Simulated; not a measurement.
Cd₂SeS as one 4-atom ordering (P3m1) on the wurtzite lattice, relaxed with r2SCAN. It is trigonal, P3m1 (No. 156); a = 4.251 Å, c = 6.929 Å in the conventional setting, 27.11 Å³ an atom. Around S lie 4 Cd at 2.55–2.57 Å; around Se lie 4 Cd at 2.63–2.66 Å; around Cd lie 1 S at 2.55 Å and 3 Se at 2.63 Å; around Cd lie 3 S at 2.57 Å and 1 Se at 2.66 Å.

```xyz
4
Lattice="4.2505 0.0000 0.0000 -2.1253 3.6811 0.0000 0.0000 0.0000 6.9294" Properties=species:S:1:pos:R:3 pbc="T T T"
S     2.1253    1.2270    0.0196
Se    0.0000    2.4541    3.4512
Cd    2.1253    1.2270    4.4015
Cd    0.0000    2.4541    0.7895
```

The questions ask for values computed with an electronic-structure code on this geometry. All values are calculated for a non-magnetic cell, which may be hypothetical.

Given (12×12×4 mesh): The r2SCAN gap is direct at Γ: 1.22 eV.

Question: Estimate the gap with PBE on 12×12×4.

Answer: PBE gives a direct gap of 0.75 eV at Γ. The gap differs by -0.47 eV from r2SCAN's.

Question: Estimate the gap with PBE+SOC on 12×12×4.

Answer: PBE+SOC gives a direct gap of 0.65 eV at Γ. Spin-orbit coupling itself accounts for -0.101 eV. The gap differs by -0.57 eV from r2SCAN's.

Question: Order these levels by the gap that they give, smallest first.
A. HSE06
B. r2SCAN
C. PBE0
D. PBE

Answer: D (0.75 eV), B (1.22 eV), A (1.69 eV), C (2.31 eV).

Question: What does G0W0@PBE with 323 empty bands, a screening cutoff of 120 eV and a 6×6×2 mesh give?

Answer: 1.42 eV (PBE's gap over the path plus the quasiparticle shift read on the mesh). Over the mesh points the PBE gap of 0.74 eV becomes a quasiparticle gap of 1.42 eV (direct at Γ), a change of +0.68 eV. Renormalisation factors Z lie between 0.71 and 0.76. G0W0 values are finite-basis, finite-mesh values.

Question: Roughly how does the cost of the PBE0 run (6×6×4) compare with r2SCAN's (12×12×4)?

Answer: About 7 times as much (9 core-minutes against 80 core-seconds, on 2 threads of Arm Neoverse V1, on a shared host).

Question: What do these levels agree on?

Answer: r2SCAN covers 49 % of the step from PBE to HSE06, while HSE06 needs about 6 times r2SCAN's rough cost (on a coarser mesh). Spin-orbit coupling moves the least or the direct gap by up to 0.10 eV, so it has to be included where a tenth of an eV counts. Among these functionals the gap stays direct.

Only the levels marked +SOC include spin-orbit coupling.

With a shallow d shell on the cation, G0W0 converges slowly in bands and cutoff, so these values are in doubt.
